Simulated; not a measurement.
How far is this Ta6Mo from the hull?

Theory: DFT PBE, scalar-relativistic, plane waves, PAW. All cells share a 420 eV cutoff and Γ-centred k meshes spaced about 0.3 Å⁻¹ or finer (0.25 for metals, 2π included). No spin polarisation.

Energies over the elements count from the elements' standard structures at the same level, with no fitted energy shifts.

All energies are static (0 K, no zero-point motion). For metals, differences of a few meV/atom aren't resolved. These runs have no spin–orbit coupling, which can matter for Ta.

The competitors are the elements and 1 reference phase of this chemical system (from databases or known types: TaMo), relaxed at the same level; other known phases may be missing.

The candidate was reached from: a cell proposed by chemical analogy.

```
CELL_PARAMETERS angstrom
2.33559 1.34845 6.61832
-2.33559 1.34845 6.61832
0.00000 -2.69690 6.61832
ATOMIC_POSITIONS crystal
Ta 0.85916 0.85916 0.85916
Ta 0.56978 0.56978 0.56978
Ta 0.14083 0.14083 0.14083
Ta 0.43023 0.43023 0.43023
Ta 0.71271 0.71271 0.71271
Ta 0.28729 0.28729 0.28729
Mo 0.00000 0.00000 0.00000
```

Task: Is it stable, and against what?

Result: Stable against them. Its formation energy is -0.043 eV/atom. The lowest competing mixture at this composition is this:

| phase | space group | source | share of atoms | ΔE_f (eV/atom) |
| --- | --- | --- | --- | --- |
| Ta | - | element | 0.7143 | -0.0011 |
| TaMo | Cmmm (No. 65) | Materials Project | 0.2857 | -0.099 |

The lowest database cell of Ta (-0.0011) lies slightly below the reference, hence the non-zero entry.

The mixture lies at -0.029 eV/atom, and the candidate lies 14 meV/atom below it. The candidate matches no cell in the subsets of the Crystallography Open Database and the Materials Project at hand. So it is stable against the phases compared, though an unlisted phase or errors of the functional could undo that. Phonons aren't part of this comparison.
